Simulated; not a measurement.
Runs of the program on TaTe. It takes space group Pm-3m (No. 221, cubic). Conventional cell: a = 3.617 Å, b = 3.617 Å, c = 3.617 Å, α = 90.00°, β = 90.00°, γ = 90.00°. Around Ta (site symmetry m-3m) lie 8 Te at 3.13 Å. Around Te (site symmetry m-3m) lie 8 Ta at 3.13 Å. The cell was built by a generator and needn't be a form met in nature.

| level | cutoff (eV) | share of exact exchange | gap on the mesh (eV) | pressure (GPa) |
| --- | --- | --- | --- | --- |
| PBE | 400 | - | none | -16.6 |
| PBE with a typed share of exact exchange | 450 | 0.1 | none | (a) |
| PBE0 | 450 | 0.25 | none | -20.4 |
| PBE with a typed share of exact exchange | 450 | 0.4 | - | -22.5 |

Alike in all rows: task single point; potentials or basis all-electron PAW datasets made for the crystal; no spin polarisation; cell as given; k mesh 4 × 4 × 4; smearing fermi-dirac 0.05 eV; the mesh is coarse, so values aren't converged.

Task: Fill in the values left out.

Result: (a) -18.1.

Caveats: all runs use coarse meshes; the k mesh is thin for a metal, which can move the energy by tens of meV per atom; the program warned that the printed levels may be off, so bands, gaps and densities of states are rough (some runs).

A k mesh can miss the band edges, and the runs leave out spin-orbit coupling on Ta, Te.

A gap of «none» marks a metal or a gap under the smearing width.

Time and hardware: 4 timed runs behind this (inputs of 2 atoms) needed 14 s to 10 min of wall time each, on one thread of AMD EPYC 7571. For example: PBE single point, 14 s; PBE0 single point, 10 min. Each time covers all that its run computed. The hosts were shared with other jobs. The program was a development build.
